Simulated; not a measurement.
All numbers below come from an electronic-structure code, DFT PBE, scalar-relativistic, plane waves, PAW. Settings: cutoff 420 eV, Γ-centred meshes spaced at most about 0.3 Å⁻¹, and about 0.25 Å⁻¹ or finer for metals (2π included), Gaussian smearing. Spin is collinear.

Each guess is relaxed in cell and atoms at zero pressure, on a coarse mesh first where it starts far from rest and then on a converged one. The steps can't lower the symmetry of the start, but it can rise. Energies are static (0 K, no zero-point motion).

Two unrelaxed guesses for WF3:

Guess 1.

```
CELL_PARAMETERS angstrom
-1.78749 1.78749 3.49716
1.78749 -1.78749 3.49716
1.78749 1.78749 -3.49716
ATOMIC_POSITIONS crystal
W 0.00000 0.00000 0.00000
F 0.75000 0.25000 0.50000
F 0.25000 0.75000 0.50000
F 0.50000 0.50000 0.00000
```

Guess 2.

```
CELL_PARAMETERS angstrom
3.85523 0.00000 0.00000
0.00000 3.85523 0.00000
0.00000 0.00000 3.85523
ATOMIC_POSITIONS crystal
W 0.50000 0.50000 0.50000
F 0.50000 0.00000 0.00000
F 0.00000 0.50000 0.00000
F 0.00000 0.00000 0.50000
```

Question: Do they relax into the same structure? If not, which is lower?

Answer: No. Guess 1 ends lower, by 94 meV/atom. Guess 1: I4/mmm at 11.2 Å³/atom → I4/mmm at 10.3 Å³/atom; Guess 2: Pm-3m at 14.3 Å³/atom → Pm-3m at 10.2 Å³/atom. Counting F atoms around W (those within 1.25 times the shortest such distance or 1.15 times the sum of covalent radii, 1.27 where that leaves under three), the end of guess 1 and the end of guess 2 both have W 12. End of guess 1. Conventional cell: a = 3.557 Å, c = 6.499 Å. Around W lie 12 F at 2.41–2.52 Å; F on a site of symmetry -4m2 has 4 W at 2.41 Å and 8 F at 2.41–2.52 Å; F on a site of symmetry 4/mmm has 8 F at 2.41 Å and 4 W at 2.52 Å. End of guess 2. Conventional cell: a = 3.441 Å. W is surrounded by 12 F at 2.43 Å; around F lie 4 W at 2.43 Å and 8 F at 2.43 Å.

Ends held by symmetry can be saddle points. Neither end is the lowest form computed: that has space group C2/m (No. 12) and lies 1.19 eV/atom below the better end. These runs have no spin–orbit coupling, which can matter for W. Another magnetic order may lie lower. Some candidate types were left out of the draw beforehand, so a known form may be missing.
